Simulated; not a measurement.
All numbers below come from DFT PBE, scalar-relativistic, plane waves, PAW. Settings: cutoff 420 eV, Γ-centred meshes spaced at most about 0.3 Å⁻¹ (2π included), Gaussian smearing. No spin polarisation.

All energies are static (0 K, no zero-point motion).

Two relaxed structures of HfMg2O4:

A.

```yaml
crystal:
  lattice:
    - [5.20124, 0.00000, 0.00000]
    - [0.00000, 10.03125, 0.00000]
    - [0.00000, 0.00000, 3.12356]
  atoms:
    - { symbol: Mg, position: [0.01416, 0.28810, 0.50000] }
    - { symbol: Mg, position: [0.98584, 0.71190, 0.50000] }
    - { symbol: Mg, position: [0.48584, 0.78810, 0.50000] }
    - { symbol: Mg, position: [0.51416, 0.21190, 0.50000] }
    - { symbol: Hf, position: [0.50000, 0.50000, 0.00000] }
    - { symbol: Hf, position: [0.00000, 0.00000, 0.00000] }
    - { symbol: O, position: [0.73056, 0.67304, 0.00000] }
    - { symbol: O, position: [0.26944, 0.32696, 0.00000] }
    - { symbol: O, position: [0.29431, 0.58942, 0.50000] }
    - { symbol: O, position: [0.70569, 0.41058, 0.50000] }
    - { symbol: O, position: [0.23056, 0.82696, 0.00000] }
    - { symbol: O, position: [0.76944, 0.17304, 0.00000] }
    - { symbol: O, position: [0.79431, 0.91058, 0.50000] }
    - { symbol: O, position: [0.20569, 0.08942, 0.50000] }
```

B.

```yaml
crystal:
  lattice:
    - [1.48208, -4.96295, 0.00000]
    - [1.48208, 4.96295, 0.00000]
    - [0.00000, 0.00000, 9.91625]
  atoms:
    - { symbol: Mg, position: [0.87391, 0.12609, 0.93504] }
    - { symbol: Mg, position: [0.87391, 0.12609, 0.56496] }
    - { symbol: Mg, position: [0.12609, 0.87391, 0.43504] }
    - { symbol: Mg, position: [0.12609, 0.87391, 0.06496] }
    - { symbol: Hf, position: [0.38063, 0.61937, 0.25000] }
    - { symbol: Hf, position: [0.61937, 0.38063, 0.75000] }
    - { symbol: O, position: [0.97135, 0.02865, 0.75000] }
    - { symbol: O, position: [0.22000, 0.78000, 0.87759] }
    - { symbol: O, position: [0.22000, 0.78000, 0.62241] }
    - { symbol: O, position: [0.02865, 0.97135, 0.25000] }
    - { symbol: O, position: [0.78000, 0.22000, 0.37759] }
    - { symbol: O, position: [0.78000, 0.22000, 0.12241] }
    - { symbol: O, position: [0.50000, 0.50000, 0.00000] }
    - { symbol: O, position: [0.50000, 0.50000, 0.50000] }
```

Task: Which is lower in energy, and by how much?

Result: A is lower, by 7 meV/atom. A has space group Pbam (No. 55), 11.6 Å³/atom and a gap of 4.20 eV on its mesh; B has space group Cmcm (No. 63), 10.4 Å³/atom and a gap of 2.68 eV. Counting O atoms around Hf and Mg (those within 1.25 times the shortest such distance or 1.15 times the sum of covalent radii; a plus sign parts nearer from farther groups), A has Hf 6, Mg 6 and B has Hf 6+2, Mg 6. The lower one is the more open, so pressure narrows the difference. Both come from invented guesses. The lowest form computed isn't among them: it has space group Imma (No. 74), 12.0 Å³/atom and lies 37 meV/atom below the best shown.

Spin–orbit coupling, which can matter for Hf, is left out. Kohn–Sham gaps at this level usually fall short of measured ones. Cells relaxed within their symmetry can be saddle points. Some candidate types were left out of the draw beforehand, so a known form may be missing.
